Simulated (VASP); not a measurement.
# BaZrO3 (Pm-3m) in VASP: notebook

Runs on BaZrO3. Level: PBE. Tasks: single point, relaxation of cell and atoms.

All numbers are computed with VASP 6.6.1; they aren't measurements. Logs are shortened: lines on timing, memory, paths and dates and some standing lists are left out, and cuts for length are marked.

### 1 The structure

The structure is cubic, space group Pm-3m (No. 221). Conventional cell: a = 4.227 Å, b = 4.227 Å, c = 4.227 Å, α = 90.00°, β = 90.00°, γ = 90.00°. Ba (site symmetry m-3m) is surrounded by 12 O at 2.99 Å. Around Zr (site symmetry m-3m) lie 6 O at 2.11 Å. Around O (site symmetry 4/mmm) lie 2 Zr at 2.11 Å.

The cell was built by a generator and isn't the measured one.

### 2 Single point, PBE

File INCAR:

```
ALGO     = Normal         # electronic algorithm
EDIFF    = 1E-7           # SCF threshold, eV
ENCUT    = 520            # plane-wave cutoff, eV
GGA      = PE             # functional
ISIF     = 2              # what is computed and relaxed
ISMEAR   = 0              # smearing method
LASPH    = T              # aspherical terms in the spheres
LCHARG   = F              # write CHGCAR
LREAL    = F              # projectors in reciprocal space
LWAVE    = F              # write WAVECAR
NBANDS   = 28             # bands
NELM     = 100            # most SCF steps
PREC     = Accurate       # precision mode
SIGMA    = 0.02           # smearing width, eV
```

File KPOINTS:

```
k-points
0
Gamma
  6 6 6
```

File POSCAR:

```
BaZrO3
1.0
    4.2272054800      0.0000000000      0.0000000000
    0.0000000000      4.2272054800      0.0000000000
    0.0000000000      0.0000000000      4.2272054800
Ba Zr O
1 1 3
Direct
    0.0000000000      0.0000000000      0.0000000000
    0.5000000000      0.5000000000      0.5000000000
    0.5000000000      0.5000000000      0.0000000000
    0.5000000000      0.0000000000      0.5000000000
    0.0000000000      0.5000000000      0.5000000000
```

Potentials or basis: VASP PAW PBE potentials, release 64 (Ba_sv, Zr_sv, O).

Run with:

```sh
$ cat potpaw_PBE.64/Ba_sv/POTCAR potpaw_PBE.64/Zr_sv/POTCAR potpaw_PBE.64/O/POTCAR > POTCAR
$ mpirun -np 1 vasp_std > vasp.out
```

OUTCAR:

```text
EDIFF = 1E-7
   ENCUT = 520
   GGA = PE
   ISIF = 2
   ISMEAR = 0
   LASPH = T
   LREAL = F
   NELM = 100
   PREC = Accurate

 ion  position               nearest neighbor table
   1  0.000  0.000  0.000-   3 2.99   4 2.99   5 2.99   4 2.99   5 2.99   3 2.99   5 2.99   5 2.99
                             3 2.99   4 2.99   4 2.99   3 2.99   2 3.66   2 3.66   2 3.66   2 3.66
   2  0.500  0.500  0.500-   3 2.11   4 2.11   5 2.11   3 2.11   4 2.11   5 2.11   1 3.66   1 3.66
                             1 3.66   1 3.66   1 3.66   1 3.66   1 3.66   1 3.66
   3  0.500  0.500  0.000-   2 2.11   2 2.11   1 2.99   1 2.99   1 2.99   1 2.99
   4  0.500  0.000  0.500-   2 2.11   2 2.11   1 2.99   1 2.99   1 2.99   1 2.99
   5  0.000  0.500  0.500-   2 2.11   2 2.11   1 2.99   1 2.99   1 2.99   1 2.99

  LATTYP: Found a simple cubic cell.
 ALAT       =     4.2272054800

  Lattice vectors:

 A1 = (   4.2272054800,   0.0000000000,   0.0000000000)
 A2 = (   0.0000000000,   4.2272054800,   0.0000000000)
 A3 = (   0.0000000000,   0.0000000000,   4.2272054800)

Analysis of symmetry for initial positions (statically):
=====================================================================
 Subroutine PRICEL returns:
 Original cell was already a primitive cell.

 Routine SETGRP: Setting up the symmetry group for a
 simple cubic supercell.

 Subroutine GETGRP returns: Found 48 space group operations
 (whereof 48 operations were pure point group operations)
 out of a pool of 48 trial point group operations.

The static configuration has the point symmetry O_h .

Analysis of symmetry for dynamics (positions and initial velocities):
=====================================================================
 Subroutine PRICEL returns:
 Original cell was already a primitive cell.

 Routine SETGRP: Setting up the symmetry group for a
 simple cubic supercell.

 Subroutine GETGRP returns: Found 48 space group operations
 (whereof 48 operations were pure point group operations)
 out of a pool of 48 trial point group operations.

The dynamic configuration has the point symmetry O_h .

 Subroutine INISYM returns: Found 48 space group operations
 (whereof 48 operations are pure point group operations),
 and found     1 'primitive' translations

----------------------------------------------------------------------------------------

                                     Primitive cell

  volume of cell :      75.5371

  direct lattice vectors                    reciprocal lattice vectors
     4.227205480  0.000000000  0.000000000     0.236562903  0.000000000  0.000000000
     0.000000000  4.227205480  0.000000000     0.000000000  0.236562903  0.000000000
     0.000000000  0.000000000  4.227205480     0.000000000  0.000000000  0.236562903

  length of vectors
     4.227205480  4.227205480  4.227205480     0.236562903  0.236562903  0.236562903

  position of ions in fractional coordinates (direct lattice)
     0.000000000  0.000000000  0.000000000
     0.500000000  0.500000000  0.500000000
     0.500000000  0.500000000  0.000000000
     0.500000000  0.000000000  0.500000000
     0.000000000  0.500000000  0.500000000

  ion indices of the primitive-cell ions
   primitive index   ion index
                 1           1
                 2           2
                 3           3
                 4           4
                 5           5

----------------------------------------------------------------------------------------

 KPOINTS: k-points

Automatic generation of k-mesh.
 Grid dimensions read from file:
 generate k-points for:    6    6    6

 Generating k-lattice:

  Cartesian coordinates                     Fractional coordinates (reciprocal lattice)
     0.039427151  0.000000000  0.000000000     0.166666667  0.000000000  0.000000000
     0.000000000  0.039427151  0.000000000     0.000000000  0.166666667  0.000000000
     0.000000000  0.000000000  0.039427151     0.000000000  0.000000000  0.166666667

  Length of vectors
     0.039427151  0.039427151  0.039427151

  Shift w.r.t. Gamma in fractional coordinates (k-lattice)
     0.000000000  0.000000000  0.000000000

 Subroutine IBZKPT returns following result:
 ===========================================

 Found     20 irreducible k-points:

 Following reciprocal coordinates:
            Coordinates               Weight
  0.000000  0.000000  0.000000      1.000000
  0.166667  0.000000  0.000000      6.000000
  0.333333  0.000000  0.000000      6.000000
  0.500000  0.000000  0.000000      3.000000
  0.166667  0.166667  0.000000     12.000000
  0.333333  0.166667  0.000000     24.000000
[... 12 lines left out ...]
  0.500000  0.500000  0.333333      6.000000
  0.500000  0.500000  0.500000      1.000000
   k-points           NKPTS =     20   k-points in BZ     NKDIM =     20   number of bands    NBANDS=     28
   number of dos      NEDOS =    301   number of ions     NIONS =      5
   total plane-waves  NPLWV =  32768
   dimension x,y,z NGX =    32 NGY =   32 NGZ =   32
   dimension x,y,z NGXF=    64 NGYF=   64 NGZF=   64
   ions per type =               1   1   3
   NGX,Y,Z   is equivalent  to a cutoff of  12.58, 12.58, 12.58 a.u.
   NGXF,Y,Z  is equivalent  to a cutoff of  25.17, 25.17, 25.17 a.u.
 SYSTEM =  unknown system
   PREC   = accura    normal or accurate (medium, high low for compatibility)
   ISTART =      0    job   : 0-new  1-cont  2-samecut
   ICHARG =      2    charge: 1-file 2-atom 10-const
   ISPIN  =      1    spin polarized calculation?
   LNONCOLLINEAR =      F non collinear calculations
   LSORBIT =      F    spin-orbit coupling
   LASPH  =      T    aspherical Exc in radial PAW
   ENCUT  =  520.0 eV  38.22 Ry    6.18 a.u.   7.86  7.86  7.86*2*pi/ulx,y,z
   NELM   =    100;   NELMIN=  2; NELMDL= -5     # of ELM steps
   EDIFF  = 0.1E-06   stopping-criterion for ELM
   LREAL  =      F    real-space projection
   EDIFFG = 0.1E-05   stopping-criterion for IOM
   NSW    =      0    number of steps for IOM
   IBRION =     -1    ionic relax: 0-MD 1-quasi-New 2-CG
   NFREE  =      0    steps in history (QN), initial steepest desc. (CG)
   ISIF   =      2    stress and relaxation
   ISYM   =      2    0-nonsym 1-usesym 2-fastsym
   POTIM  = 0.5000    time-step for ionic-motion
   TEBEG  =    0.0;   TEEND  =   0.0 temperature during run
   PSTRESS=    0.0 pullay stress
   NELECT =      40.0000    total number of electrons
   NUPDOWN=      -1.0000    fix difference up-down
   EMIN   =  10.00;   EMAX   =-10.00  energy-range for DOS
   EFERMI =   0.00;   METHOD = LEGACY
   ISMEAR =     0;   SIGMA  =   0.02  broadening in eV -4-tet -1-fermi 0-gaus
   EFERMI_NEDOS =   21; number of points for ismear=-14 and -15
   IALGO  =     38    algorithm
   IMIX   =      4    mixing-type and parameters
     AMIX     =   0.40;   BMIX     =  1.00
     AMIX_MAG =   1.60;   BMIX_MAG =  1.00
  volume/ion in A,a.u.               =      15.11       101.95
  Fermi-wavevector in a.u.,A,eV,Ry     =   1.324468  2.502882 23.867551  1.754215
  Thomas-Fermi vector in A             =   2.454000
   LORBIT       =      0    0 simple, 1 ext, 2 COOP (PROOUT), +10 PAW based schemes
   GGA     = PE    functional components
   LHFCALC =     F    Hartree Fock is set to
   AEXX    =    0.0000 exact exchange contribution
   IVDW    =     0    specifies the selected vdW correction
   LEPSILON=     F    determine dielectric tensor
   LRPA    =     F    only Hartree local field effects (RPA)
 non-spin polarized calculation
 Gauss-broadening in eV      SIGMA  =   0.02
  energy-cutoff  :      520.00
  volume of cell :       75.54
 maximum number of plane-waves:      2054
 NGX is ok and might be reduce to    32
   NGX = 15   NGY = 15   NGZ = 15

 number of electron      39.9999986 magnetization

 Free energy of the ion-electron system (eV)
  ---------------------------------------------------
  ext. energy  EPLUGINS =         0.00000000
  ---------------------------------------------------
  free energy    TOTEN  =       -41.72346021 eV

  energy without entropy =      -41.72346021  energy(sigma->0) =      -41.72346021

 E-fermi :   3.8017     XC(G=0): -10.6426

 val. band max:        3.6085123260   @ k =   0.5000   0.5000   0.5000
 cond. band min:       6.7411206670   @ k =   0.0000   0.0000   0.0000
 fundamental gap:      3.1326083410
 Fermi energy:         3.8016635651

 k-point     1 :       0.0000    0.0000    0.0000
  band No.  band energies     occupation
      1     -43.5702      2.00000
      2     -21.7865      2.00000
      3     -21.6973      2.00000
      4     -21.6973      2.00000
      5     -21.6973      2.00000
      6     -12.7184      2.00000
[... 20 lines left out ...]
     27      10.7880      0.00000
     28      10.7880      0.00000

 k-point     2 :       0.1667    0.0000    0.0000
  band No.  band energies     occupation
      1     -43.5695      2.00000
      2     -21.8694      2.00000
      3     -21.6958      2.00000
      4     -21.6958      2.00000
      5     -21.6574      2.00000
      6     -12.7181      2.00000
[... 20 lines left out ...]
     27      10.7885      0.00000
     28      11.6351      0.00000

 k-point     3 :       0.3333    0.0000    0.0000
  band No.  band energies     occupation
      1     -43.5681      2.00000
      2     -21.9925      2.00000
      3     -21.6928      2.00000
      4     -21.6928      2.00000
      5     -21.6161      2.00000
      6     -12.8066      2.00000
[... 20 lines left out ...]
     27      11.0945      0.00000
     28      11.1897      0.00000

 k-point     4 :       0.5000    0.0000    0.0000
  band No.  band energies     occupation
      1     -43.5673      2.00000
      2     -22.0478      2.00000
      3     -21.6913      2.00000
      4     -21.6913      2.00000
      5     -21.5999      2.00000
      6     -12.8592      2.00000
[... 454 lines left out ...]
     27      11.7156      0.00000
     28      12.3858      0.00000

 k-point    19 :       0.5000    0.5000    0.3333
  band No.  band energies     occupation
      1     -43.5624      2.00000
      2     -21.9055      2.00000
      3     -21.9055      2.00000
      4     -21.8510      2.00000
      5     -21.6805      2.00000
      6     -11.8355      2.00000
[... 20 lines left out ...]
     27      11.9701      0.00000
     28      12.7012      0.00000

 k-point    20 :       0.5000    0.5000    0.5000
  band No.  band energies     occupation
      1     -43.5616      2.00000
      2     -21.9035      2.00000
      3     -21.9035      2.00000
      4     -21.9035      2.00000
      5     -21.6725      2.00000
      6     -11.5768      2.00000
[... 20 lines left out ...]
     27      12.5852      0.00000
     28      12.5852      0.00000

------------------------ aborting loop because EDIFF is reached ----------------------------------------

  FORCE on cell =-STRESS in cart. coord.  units (eV):
  Direction    XX          YY          ZZ          XY          YZ          ZX
  --------------------------------------------------------------------------------------
  -------------------------------------------------------------------------------------
  Total        0.4442430      0.4442430      0.4442430     -0.0000000     -0.0000000      0.0000000
  in kB        9.4226080      9.4226080      9.4226080     -0.0000000     -0.0000000      0.0000000
  external PRESSURE =       9.4226080 kB  Pullay stress =       0.0000000 kB

 VOLUME and BASIS-vectors are now :
 -----------------------------------------------------------------------------
  energy-cutoff  :      520.00
  volume of cell :       75.54
      direct lattice vectors                 reciprocal lattice vectors
     4.227205480  0.000000000  0.000000000     0.236562903  0.000000000  0.000000000
     0.000000000  4.227205480  0.000000000     0.000000000  0.236562903  0.000000000
     0.000000000  0.000000000  4.227205480     0.000000000  0.000000000  0.236562903

 POSITION                                       TOTAL-FORCE (eV/Angst)
 -----------------------------------------------------------------------------------
      0.00000      0.00000      0.00000         0.000000      0.000000      0.000000
      2.11360      2.11360      2.11360         0.000000      0.000000      0.000000
      2.11360      2.11360      0.00000         0.000000      0.000000      0.000000
      2.11360      0.00000      2.11360         0.000000      0.000000      0.000000
      0.00000      2.11360      2.11360         0.000000      0.000000      0.000000
 -----------------------------------------------------------------------------------
    total drift:                                0.000000     -0.000000     -0.000000

  FREE ENERGIE OF THE ION-ELECTRON SYSTEM (eV)
  ---------------------------------------------------
  free  energy   TOTEN  =       -41.7234602091 eV

  energy  without entropy=      -41.7234602091  energy(sigma->0) =      -41.72346021
```

It took 24 s on 1 thread of Intel Xeon Platinum 8375C at 2.90GHz (Ice Lake), shared host; peak memory 0.19 GiB.

What came out:

| Property | Result |
| --- | --- |
| Free energy | -41.7235 eV |
| Pressure | 0.9 GPa |
| Band gap on the k mesh | 3.13 eV, indirect (least direct gap 3.38 eV) |

Caveat: spin-orbit coupling is left out, which moves the levels of the heavy elements. A k mesh can miss the band edges.

### 3 Relaxation of cell and atoms, PBE

This run uses another cell than the first one, of 14.95 Å³/atom, 0.990 times its volume.

File INCAR:

```
PREC = Accurate
ENCUT = 600
EDIFF = 1E-6
ISMEAR = 0
SIGMA = 0.02
LREAL = False
LASPH = True
NELM = 100
ALGO = Normal
ISIF = 3
LWAVE = False
LCHARG = False
GGA = PE
IBRION = 2
NSW = 100
EDIFFG = -0.002
```

File KPOINTS:

```
regular mesh
0
Gamma
  6 6 6
```

Edit POSCAR of step 2 so:

```diff
@@ -2,5 +2,5 @@
 1.0
-    4.2272054800      0.0000000000      0.0000000000
-    0.0000000000      4.2272054800      0.0000000000
-    0.0000000000      0.0000000000      4.2272054800
+    4.2123871500      0.0000000000      0.0000000000
+    0.0000000000      4.2123871500      0.0000000000
+    0.0000000000      0.0000000000      4.2123871500
 Ba Zr O
```

Potentials or basis: VASP PAW PBE potentials, release 64 (Ba_sv, Zr_sv, O).

Run with:

```sh
$ cat potpaw_PBE.64/Ba_sv/POTCAR potpaw_PBE.64/Zr_sv/POTCAR potpaw_PBE.64/O/POTCAR > POTCAR
$ mpirun -np 1 vasp_std > vasp.out
```

Run time: 72 s. Hardware: 1 thread of Intel Xeon Platinum 8375C at 2.90GHz (Ice Lake), shared host; peak memory 0.24 GiB.

Results (log left out):

```yaml
Free_energy: -41.7305 eV
Relaxed_volume: 15.19 Å³/atom
Relaxed_cell: a = 4.235 Å, b = 4.235 Å, c = 4.235 Å, α = 90.00°, β = 90.00°, γ = 90.00°
Space_group_after_relaxing_to_0.05_Å: Pm-3m (No. 221)
Energy_gained_by_relaxing: 1.8 meV/atom
Ionic_steps: 3
Pressure_after_relaxing: 0.0 GPa
Band_gap_on_the_k_mesh: 3.12 eV, indirect (least direct gap 3.38 eV)
```

The path:
```csv
step,energy change (eV),largest force (eV/Å),pressure (GPa),volume (Å³)
1,0.0000,0.0000,2.44,74.75
2,0.0010,0.0000,-2.43,77.23
3,-0.0090,0.0000,0.00,75.94
```

Final structure:
```
Ba Zr O
1.0
     4.23476    0.00000    0.00000
     0.00000    4.23476    0.00000
     0.00000    0.00000    4.23476
Ba Zr O
1 1 3
Direct
  0.00000 0.00000 0.00000
  0.50000 0.50000 0.50000
  0.50000 0.50000 0.00000
  0.50000 0.00000 0.50000
  0.00000 0.50000 0.50000
```

Levels at points of the mesh, in eV from the valence-band top:
| k point | band 16 | band 17 | band 18 | band 19 | band 20 | band 21 | band 22 | band 23 | band 24 |
| --- | --- | --- | --- | --- | --- | --- | --- | --- | --- |
| (0.00, 0.00, 0.00) | -0.94 | -0.94 | -0.26 | -0.26 | -0.26 | 3.12 | 3.12 | 3.12 | 4.62 |
| (0.50, 0.00, 0.00) | -1.69 | -1.69 | -1.60 | -0.49 | -0.49 | 3.54 | 5.51 | 5.51 | 6.32 |
| (0.50, 0.50, 0.00) | -2.31 | -0.93 | -0.93 | -0.86 | -0.07 | 5.48 | 5.48 | 6.28 | 6.31 |
| (0.50, 0.50, 0.50) | -2.52 | -2.52 | 0.00 | 0.00 | 0.00 | 5.86 | 5.86 | 5.86 | 6.73 |

Caveat: spin-orbit coupling is left out, which moves the levels of the heavy elements. A k mesh can miss the band edges.

### 4 Single point, PBE

This run uses another cell than the first one, of 14.95 Å³/atom, 0.990 times its volume.

File INCAR:

```
PREC = Accurate
ENCUT = 520
EDIFF = 1E-6
ISMEAR = 0
SIGMA = 0.1
LREAL = False
LASPH = True
NELM = 100
ALGO = Fast
ISIF = 2
LWAVE = False
LCHARG = False
GGA = PE
NBANDS = 28
```

File KPOINTS:

```
regular mesh
0
Gamma
  4 4 4
```

POSCAR is that of step 3.

Run with:

```sh
$ cat potpaw_PBE.64/Ba_sv/POTCAR potpaw_PBE.64/Zr_sv/POTCAR potpaw_PBE.64/O/POTCAR > POTCAR
$ mpirun -np 1 vasp_std > vasp.out
```

It took 28 s on 1 thread of Intel Xeon Platinum 8375C at 2.90GHz (Ice Lake), shared host; peak memory 0.18 GiB.

Results (log left out):

- Free energy: -41.7041 eV
- Pressure: 2.6 GPa
- Band gap on the k mesh: 3.15 eV, indirect (least direct gap 3.39 eV)

Levels at points of the mesh, in eV from the valence-band top:
```csv
k point,band 17,band 18,band 19,band 20,band 21,band 22,band 23,band 24
"(0.00, 0.00, 0.00)",-0.96,-0.24,-0.24,-0.24,3.15,3.15,3.15,4.63
"(0.50, 0.00, 0.00)",-1.71,-1.64,-0.47,-0.47,3.58,5.61,5.61,6.37
"(0.50, 0.50, 0.00)",-0.93,-0.93,-0.83,-0.08,5.58,5.58,6.38,6.40
"(0.50, 0.50, 0.50)",-2.53,0.00,0.00,0.00,5.92,5.92,5.92,6.86
```

Caveat: spin-orbit coupling is left out, which moves the levels of the heavy elements. As with any semilocal functional, this PBE gap is likely too small.

### 5 The runs side by side

| task | cell | k mesh | cutoff (eV) | smearing | gap on the mesh (eV) | pressure (GPa) |
| --- | --- | --- | --- | --- | --- | --- |
| single point | Pm-3m, 15.11 Å³/atom | 6 × 6 × 6 | 520 | gaussian 0.02 eV | 3.13 | 0.9 |
| relaxation of cell and atoms | relaxed | 6 × 6 × 6 | 600 | gaussian 0.02 eV | 3.12 | 0.0 |
| single point | Pm-3m, 14.95 Å³/atom | 4 × 4 × 4 | 520 | gaussian 0.1 eV | 3.15 | 2.6 |

Alike in all rows: level PBE; potentials or basis VASP PAW PBE potentials, release 64 (Ba_sv, Zr_sv, O); no spin polarisation.

Caveats: spin-orbit coupling is left out, which moves the levels of the heavy elements.

Total energies depend on the potentials used, so only differences within one code and one set of settings carry meaning.
